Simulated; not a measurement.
Computed with DFT PBE, scalar-relativistic, plane waves, PAW. All cells share a 420 eV cutoff and Γ-centred k meshes spaced at most about 0.3 Å⁻¹ (about 0.25 or finer for metals, 2π included). No spin polarisation in the final relaxations.

All energies are static (0 K, no zero-point motion).

Two relaxed structures of Cd₂HgO₃:

A.

```yaml
crystal:
  lattice:
    - [3.40413, 0.00000, 0.00000]
    - [-1.70206, 2.94806, 0.00000]
    - [0.00000, 0.00000, 8.37373]
  atoms:
    - { symbol: Cd, position: [0.33333, 0.66667, 0.66299] }
    - { symbol: Cd, position: [0.66667, 0.33333, 0.33701] }
    - { symbol: Hg, position: [0.00000, 0.00000, 0.00000] }
    - { symbol: O, position: [0.66667, 0.33333, 0.82178] }
    - { symbol: O, position: [0.00000, 0.00000, 0.50000] }
    - { symbol: O, position: [0.33333, 0.66667, 0.17822] }
```

B.

```yaml
crystal:
  lattice:
    - [3.01782, -1.74090, 0.00000]
    - [3.01782, 1.74090, 0.00000]
    - [-2.09346, 0.00000, 9.00082]
  atoms:
    - { symbol: Cd, position: [0.71797, 0.71797, 0.14877] }
    - { symbol: Cd, position: [0.28203, 0.28203, 0.85123] }
    - { symbol: Hg, position: [0.50000, 0.50000, 0.50000] }
    - { symbol: O, position: [0.42954, 0.42954, 0.27837] }
    - { symbol: O, position: [0.00000, 0.00000, 0.00000] }
    - { symbol: O, position: [0.57046, 0.57046, 0.72163] }
```

Task: Which would you expect to be lower, and how large is the difference?

Result: B is lower, by 89 meV/atom. A has Cd and Hg ordered on rock salt sites, space group P-3m1 (No. 164), 14.0 Å³/atom and no gap on its mesh; B has space group C2/m (No. 12), 15.8 Å³/atom and no gap. Counting O atoms around Cd and Hg (those within 1.25 times the shortest such distance or 1.15 times the sum of covalent radii; the shortest distance is added where it is long for a bond), A has Cd 6, Hg 6 from 2.5 Å and B has Cd 6, Hg 2. The lower one is the more open, so pressure narrows the difference. In A, around Cd lie 6 O at 2.37–2.39 Å; Hg is surrounded by 6 O at 2.47 Å; around O on a site of symmetry 3m lie 3 Cd at 2.37 Å and 3 Hg at 2.47 Å; 1 more site not described. In B, Cd has 6 O at 2.32–2.42 Å; Hg has 2 O at 2.00 Å; O on a site of symmetry m has 1 Hg at 2.00 Å and 3 Cd at 2.32–2.33 Å; 1 more site not described. Both come from invented guesses.

Spin–orbit coupling, which can matter for Hg, is left out. Cells relaxed within their symmetry can be saddle points. The C2/m cell of Cd2HgO3 came from shaking the P-3m1 one.

Time and hardware: of two of the runs behind this (PBE cell relaxation; inputs of 6 atoms), the shorter took 21 s of wall time and the longer 1.8 min, on one thread of Intel Xeon 6975P-C (Granite Rapids). Launch command: `dft run input.yaml --threads 1 --pin off --max-ram 2560MiB --backend cpu --events-out ev --progress --plain --runs-dir out`. The hosts were shared, so the times are rough. The program was a development build.
